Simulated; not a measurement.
**GdAg under several functionals and dispersion corrections (calculated)**

Starting cell:

```
Gd Ag
1.0
     3.66000    0.00000    0.00000
     0.00000    3.66000    0.00000
     0.00000    0.00000    3.66000
Gd Ag
1 1
Direct
  0.00000 0.00000 0.00000
  0.50000 0.50000 0.50000
```

Plane waves and PAW, scalar-relativistic (no spin–orbit coupling), 8×8×8 k-mesh. Spin-polarised, started with parallel moments of up to 7.9 μB. In the setting of the table the starting cell (space group Pm-3m) has 3.660 × 3.660 × 3.660 Å. Each functional was followed to zero pressure by scaling the cell, shape and atoms held, then fitted over four more volumes within ±4 % of it.

**Question.** Order the functionals by equilibrium volume, smallest first.
A. rPW86-PBE + rVV10 +U (Gd: 6.0 eV)
B. r2SCAN + D4 +U (Gd: 4.0 eV)
C. PBE + D3(BJ) +U (Gd: 6.0 eV)
D. r2SCAN +U (Gd: 4.0 eV)
E. PBE + D3(BJ)-ATM +U (Gd: 6.0 eV)

**Answer.** C (23.72 Å³/atom), E (23.95 Å³/atom), B (24.15 Å³/atom), D (24.43 Å³/atom), A (25.02 Å³/atom).

**Question.** What are the cells and stiffnesses?

**Answer.** 
```
                       functional  V0 (Å³/atom)                     cell  B0 (GPa)  B′ from the pressures               gap on the mesh  largest moment in an atom's sphere (μB)  cutoff (eV)
rPW86-PBE + rVV10 +U (Gd: 6.0 eV)         25.02  3.685 × 3.685 × 3.685 Å        65                    4.3  zero (metallic on this mesh)                                     7.16          420
 PBE + D3(BJ)-ATM +U (Gd: 6.0 eV)         23.95  3.632 × 3.632 × 3.632 Å        68                    4.2  zero (metallic on this mesh)                                     7.14          420
     PBE + D3(BJ) +U (Gd: 6.0 eV)         23.72  3.620 × 3.620 × 3.620 Å        69                    4.2  zero (metallic on this mesh)                                     7.14          420
      r2SCAN + D4 +U (Gd: 4.0 eV)         24.15  3.642 × 3.642 × 3.642 Å        71                    4.4  zero (metallic on this mesh)                                     7.27          500
           r2SCAN +U (Gd: 4.0 eV)         24.43  3.655 × 3.655 × 3.655 Å        69                    4.6  zero (metallic on this mesh)                                     7.27          500
```

The volumes span 5.5 %, from PBE + D3(BJ) +U (Gd: 6.0 eV) to rPW86-PBE + rVV10 +U (Gd: 6.0 eV). The stiffness doesn't follow the volume steadily: stiffest r2SCAN + D4 +U (Gd: 4.0 eV) (71 GPa at 24.15 Å³/atom), softest rPW86-PBE + rVV10 +U (Gd: 6.0 eV) (65 GPa at 25.02 Å³/atom), yet r2SCAN + D4 +U (Gd: 4.0 eV) is stiffer than PBE + D3(BJ)-ATM +U (Gd: 6.0 eV) in a larger cell (71 against 68 GPa). Pairwise dispersion terms leave out the screening by a metal's electrons, and so tend to pull metals in too far. Adding D4 to r2SCAN pulls the cell in by 1.1 %.

Caveats: filled bands differ between k-points; not tested for a lower state; only parallel moments were run, and the real order may differ; state of the open shells carried from another run.

Points behind the fit for rPW86-PBE + rVV10 +U (Gd: 6.0 eV):

```json
{"V (Å³/atom)": "24.021", "E − Emin (meV/atom)": "8.74", "P (GPa)": "2.90"}
{"V (Å³/atom)": "24.521", "E − Emin (meV/atom)": "2.10", "P (GPa)": "1.37"}
{"V (Å³/atom)": "25.022", "E − Emin (meV/atom)": "0.00", "P (GPa)": "0.00"}
{"V (Å³/atom)": "25.522", "E − Emin (meV/atom)": "1.96", "P (GPa)": "-1.24"}
{"V (Å³/atom)": "26.023", "E − Emin (meV/atom)": "7.59", "P (GPa)": "-2.35"}
```

Cost: 32 of the runs behind this (inputs of 2 atoms) took 1.6 to 46 s of wall time each (median 4 s), on 4 threads of Arm Neoverse V1. Among them: PBE+U single point (2 runs), 1.6 to 3 s each; r2SCAN+U single point (6 runs), 9.4 to 46 s each. Launch command: `dft run input.yaml --threads 4 --pin off --max-ram 6144MiB --backend cpu --events-out ev --progress --plain --runs-dir out`. Each time covers all that its run computed. The hosts were shared, and the program was a development build.
